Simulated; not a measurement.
All numbers below come from DFT PBE, scalar-relativistic, plane waves, PAW. Cutoff 420 eV, Γ-centred meshes of about 0.25 Å⁻¹ or finer for metals and 0.3 Å⁻¹ for insulators (2π included), Gaussian smearing. No spin polarisation.

Temperature and zero-point effects are left out.

Compare these two cells of KPd2Se2I, each relaxed at this level.

A.

```xyz
6
Lattice="-2.3777 2.3777 10.5380 2.3777 -2.3777 10.5380 2.3777 2.3777 -10.5380" Properties=species:S:1:pos:R:3 pbc="T T T"
K     0.0000    0.0000   10.5380
Pd    2.3777    0.0000    5.2690
Pd    0.0000    2.3777    5.2690
Se    0.0000    0.0000   16.6078
Se    0.0000    0.0000    4.4682
I     0.0000    0.0000    0.0000
```

B.

```xyz
6
Lattice="2.7741 -9.6295 0.0000 2.7741 9.6295 0.0000 0.0000 0.0000 3.6860" Properties=species:S:1:pos:R:3 pbc="T T T"
K     2.7741    0.0000    0.0000
Pd    1.3871    4.8148    1.8430
Pd    1.3871   -4.8148    1.8430
Se    2.7741    5.8898    0.0000
Se    2.7741   -5.8898    0.0000
I     0.0000    0.0000    1.8430
```

Problem. Which would you expect to be lower, and how large is the difference?

Solution. B is lower, by 15 meV/atom. A has space group I4/mmm (No. 139), 39.7 Å³/atom and no gap on its mesh; B has space group Cmmm (No. 65), 32.8 Å³/atom and no gap. In A, K has 4 I at 3.36 Å; Pd has 4 Se at 2.51 Å; around Se lie 4 Pd at 2.51 Å; around I lie 4 K at 3.36 Å. In B, around K lie 4 I at 3.33 Å and 2 K at 3.69 Å; Pd has 4 Se at 2.54 Å and 2 Pd at 2.77 Å; Se is surrounded by 4 Pd at 2.54 Å, 4 Se at 3.51–3.69 Å and 2 I at 4.17 Å; I has 4 K at 3.33 Å, 2 I at 3.69 Å and 4 Se at 4.17 Å. Both come from trial cells of a structure search, whose lowest cell (I4mm, 28.7 Å³/atom) lies 57 meV/atom below the lower of the two.

For metals, differences of a few meV/atom aren't resolved. No dispersion correction is applied, so the spacing and binding between layers, chains or molecules are poorly described (I4/mmm, Cmmm), and this can change margins and order among such cells. These runs have no spin–orbit coupling, which can matter for I. Trial moments fell under 0.15 μB along the way in I4/mmm and Cmmm; another start might hold them. Cells relaxed within their symmetry can be saddle points. Some candidate types were left out of the draw beforehand, so a known form may be missing.

Wall time of the runs with 6 atoms in the input, where recorded: PBE single point (4 runs), 27 to 44 s each on one thread; PBE cell relaxation (3 runs), 56 to 97 s each on 1 to 4 threads. They ran on Intel Xeon 6975P-C (Granite Rapids). Launch command of the longest: `dft run input.yaml --threads 1 --pin off --max-ram 2560MiB --backend cpu --events-out ev --progress --plain --runs-dir out`. The times give a sense of scale, and aren't a controlled comparison. The hosts were shared, so the times are rough. The program was a development build.
